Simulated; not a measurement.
Calculation for Ca (triangular monolayer): DFT, PBE, PAW with the program's default frozen-core files, scalar-relativistic. This run: both vectors of the relaxed plane scaled by 0.97.

The layer was relaxed from a prototype, whose stability wasn't tested.

Command: `dft run input.yaml --threads 2 --pin off --max-ram 4096MiB --backend cpu --events-out ev --progress --plain --runs-dir out` It took 5.1 s on 2 threads of Intel(R) Xeon(R) Platinum 8488C (Sapphire Rapids), on a shared host, peak memory 0.48 GiB.

```yaml
crystal:
  lattice:
    - [3.7410277556, 0.0, 0.0]
    - [-1.8705138778, 3.2398250726, 0.0]
    - [0.0, 0.0, 16.0]
  atoms:
    - { symbol: Ca, position: [0.0, 0.0, 0.5] }
kpoints:
  mp_grid: { grid: [15, 15, 1] }
  band_path:
    path:
      - [0.0, 0.0, 0.0]
      - [0.5, 0.0, 0.0]
      - [0.3333333333, 0.3333333333, 0.0]
      - [0.0, 0.0, 0.0]
      - [0.0, 0.0, 0.5]
      - [0.5, 0.0, 0.5]
      - [0.3333333333, 0.3333333333, 0.5]
      - [0.0, 0.0, 0.5]
      - [0.5, 0.0, 0.5]
    npoints: 8
scf:
  occupations: { method: fermi_dirac, width: 0.05 }
hamiltonian:
  xc: pbe
  pseudopotentials: { kind: paw }
output:
  forces: true
  stress: true
  eigenvalues: true
efield:
  axis: 3
  amplitude: 0
  dipole_correction: true
```

Output:

```
Engine: dft
Pseudopotentials: kind: paw
Pseudopotential: Ca, paw, valence charge 10, recommended cutoff 420 eV (normal), Ca.paw
Functional definition: PBE
  parameter kappa = 0.804
  parameter beta = 0.06672455060314922
  exchange = pbe_x(kappa = kappa, mu = beta*pi^2/3)
  correlation = pbe_c(beta = beta)
Crystal: 1 atoms, lattice volume = 193.924 Å³
Basis set: ecut = 420 eV, 3809 PW (Γ), exchange–correlation on 54×54×216 points (8 copies of the dense FFT grid, shifted against one another)
Bands: 9, of which v1, the nominal top of the filled ones, is band 5 counted from 1 (4 counted from 0)
Symmetry: 12 space group operations
k-points: 27 of 225
Non-local potential: Ca, projectors of the file, l = 0: 3, l = 1: 2, l = 2: 2
PAW form: soft (Blöchl's): semilocal exchange-correlation on the pseudo side does not see the compensation charge
PAW one-centre angular grid: Ca, 110 points (default); XC on 64 Gauss nodes
Initial density: superposition of atomic densities (neutral atoms: chi_scale 0, normalization atom), corrected by the library's trained network
Initial wavefunctions: pseudopotential atomic-orbital guess
Functional: x = pbe(κ = 0.804, μ = 0.2195149727645171), c = pbe(β = 0.06672455060314922)
SCF iter   1: F=—  HF=-1816.075973 eV  |F-HF|=—  |Δ(HF+E_count)|=         —  Δρ=1.42e-3  dr2=1.73e-2  ethr=1.77e-3  p=0.000 e·Å  D=3.50e-14 V/Å  ΔV_dip=-0.00 eV  dr2_dipole=1.49e-11  V_vac-E_F(+/−)=2.76/2.76 eV  ⟨swp⟩=9.0  Hψ=2482  notcnv=0
efield: sawtooth ramp at fractional position 0.9500 (placed from the atoms, in the widest stretch of the axis that holds none; the zero of the levels goes with the place), width 0.1000; the density the first Hamiltonian is built on has a dipole p = 0.000 e·Å; the dipole correction subtracts the counter field D = 3.50e-14 V/Å, which shifts the + side's vacuum level by -0.00 eV against the − side's; the planar-averaged density in the ramp window peaks in size at 1.3e-5 e/Å³
preconditioner: auto → LDOS  [metal: Δε(μ)=0.090 eV  Ē_g=2.655 eV  σ=0.050 eV  W_gap=0.42  n_scr=8 (ndim 8)  ℏωp=3.8 eV  f_vac=0.639  D(μ)=1.32/eV (n_scr^D=4)  β→1.0]
SCF iter   2: F=—  HF=-1816.074666 eV  |F-HF|=—  |Δ(HF+E_count)|=   1.31e-3  Δρ=4.93e-4  dr2=7.87e-4  ethr=1.73e-4  p=0.000 e·Å  D=4.62e-7 V/Å  ΔV_dip=-0.00 eV  dr2_dipole=6.58e-12  V_vac-E_F(+/−)=2.88/2.88 eV  ⟨swp⟩=2.0  Hψ=557  notcnv=0
SCF iter   3: F=—  HF=-1816.074983 eV  |F-HF|=—  |Δ(HF+E_count)|=   3.17e-4  Δρ=2.01e-4  dr2=3.33e-4  ethr=7.87e-6  p=0.000 e·Å  D=8.27e-8 V/Å  ΔV_dip=-0.00 eV  dr2_dipole=1.09e-12  V_vac-E_F(+/−)=2.91/2.91 eV  ⟨swp⟩=2.9  Hψ=468  notcnv=0
SCF iter   4: F=—  HF=-1816.074942 eV  |F-HF|=—  |Δ(HF+E_count)|=   4.11e-5  Δρ=1.11e-4  dr2=3.84e-5  ethr=3.33e-6  p=-0.000 e·Å  D=-2.13e-8 V/Å  ΔV_dip=0.00 eV  dr2_dipole=1.36e-13  V_vac-E_F(+/−)=2.94/2.94 eV  ⟨swp⟩=2.8  Hψ=390  notcnv=0
SCF iter   5: F=—  HF=-1816.074965 eV  |F-HF|=—  |Δ(HF+E_count)|=   2.34e-5  Δρ=3.04e-5  dr2=4.17e-6  ethr=3.84e-7  p=-0.000 e·Å  D=-1.52e-8 V/Å  ΔV_dip=0.00 eV  dr2_dipole=2.85e-15  V_vac-E_F(+/−)=2.95/2.95 eV  ⟨swp⟩=2.1  Hψ=358  notcnv=0
SCF iter   6: F=—  HF=-1816.074968 eV  |F-HF|=—  |Δ(HF+E_count)|=   2.58e-6  Δρ=8.35e-6  dr2=2.30e-7  ethr=4.17e-8  p=-0.000 e·Å  D=-1.37e-8 V/Å  ΔV_dip=0.00 eV  dr2_dipole=3.41e-14  V_vac-E_F(+/−)=2.96/2.96 eV  ⟨swp⟩=2.8  Hψ=389  notcnv=0
SCF iter   7: F=-1816.074968 eV  HF=-1816.074968 eV  |F-HF|=3.50e-10  |Δ(HF+E_count)|=   1.12e-7  Δρ=1.66e-6  dr2=2.00e-8  ethr=1.00e-9  p=-0.000 e·Å  D=-8.64e-10 V/Å  ΔV_dip=0.00 eV  dr2_dipole=3.10e-14  V_vac-E_F(+/−)=2.96/2.96 eV  ⟨swp⟩=5.3  Hψ=1127  notcnv=0
SCF 1 converged in 7 iterations: F = -1816.074968 eV  dr2 = 2.00e-8
  greatest PAW one-centre occupation: 0.996 electrons in one spin orbital (limit 2), on the Ca atom at site 0 (counted from 0), in its partial waves of l = 0
NSCF: frozen V_eff on 65 k-points
efield: sawtooth ramp at fractional position 0.9500 (kept from the solve that this one continues, or follows in the run), width 0.1000; the density the first Hamiltonian is built on has a dipole p = -0.000 e·Å; the dipole correction subtracts the counter field D = -8.64e-10 V/Å, which shifts the + side's vacuum level by +0.00 eV against the − side's; the planar-averaged density in the ramp window peaks in size at 6.9e-6 e/Å³
SCF converged after 7 iterations
Free energy (F): -1816.074968 eV
Harris-Foulkes:  -1816.074968 eV  (|F-HF|=3.50e-10)
Internal energy: -1816.063500 eV  (E = F + TS)
E sigma→0 (E₀):  -1816.069234 eV
Entropy (-TS):   -0.011468 eV (-11.468 meV/atom)
Fermi energy:    -1.039720 eV
Dipole field:    D = -0.000000 V/Å  (p = -0.000000 e·Å, saw-weighted, corrected)
Work function:   Φ+ = 2.9590 eV   Φ− = 2.9591 eV
Levels:          The Fermi level and band energies are counted from a zero that moves with the ramp; work functions are not
--- Per-component energies (eV) ---
  E_band       = -240.047676
  E_kinetic    = 275.026842
  E_local      = -2345.836022  (includes V_loc(G=0)·N_el)
  E_nonlocal   = 63.848982
  E_hartree    = 999.947014
  E_xc         = -135.219282
  E_vxc        = -168.479762  (∫ρ·V_xc dr)
  E_paw        = -858.242604  (= ΣΔE_a)
  E_vpaw       = -64.497819  (= ΣTr[D̂ρ^β])
  E_aug_tail   = -0.000006  (compensation charges beyond the density's cutoff)
  E_efield     = 0.000000  (sawtooth field / dipole correction)
  E_vefield    = 0.000000  (∫n·V_field dr)
  E_ewald      = 184.411576
  E_smearing   = -0.011468  (= −TS)
  E_closure    = -0.000000  (closes the sum)
  Σ components = -1816.074968   (vs F -1816.074968, Δ=0.00e0)
--- Forces (eV/Å), atoms counted from 1 ---
  atom   1  Ca     0.00000000    -0.00000000     0.00000028
  max |Σ_I F_I| component: 2.81e-7 eV/Å
--- Stress (GPa, compression-positive) ---
        0.416006       0.000000      -0.000000
        0.000000       0.416006       0.000000
        0.000000      -0.000000       0.000544
  P = ⅓ Tr σ = 0.2775 GPa (2.775 kbar)
--- Band table (eV; the first three rows and the last of 27) ---
  k-point 0: bands = ["-43.6972", "-24.8052", "-24.5318", "-24.5318", "-4.2453", "-1.1816", "-0.2757", "1.0062", "1.0062"]
  k-point 1: bands = ["-43.6965", "-24.8043", "-24.5388", "-24.5334", "-4.1680", "-1.1490", "-0.2271", "0.9251", "1.0625"]
  k-point 2: bands = ["-43.6946", "-24.8017", "-24.5587", "-24.5381", "-3.9400", "-1.0559", "-0.0878", "0.7110", "1.2281"]
  k-point 26: bands = ["-43.6794", "-24.7810", "-24.6437", "-24.6437", "-0.6703", "-0.6703", "0.3037", "0.3037", "0.9318"]
```
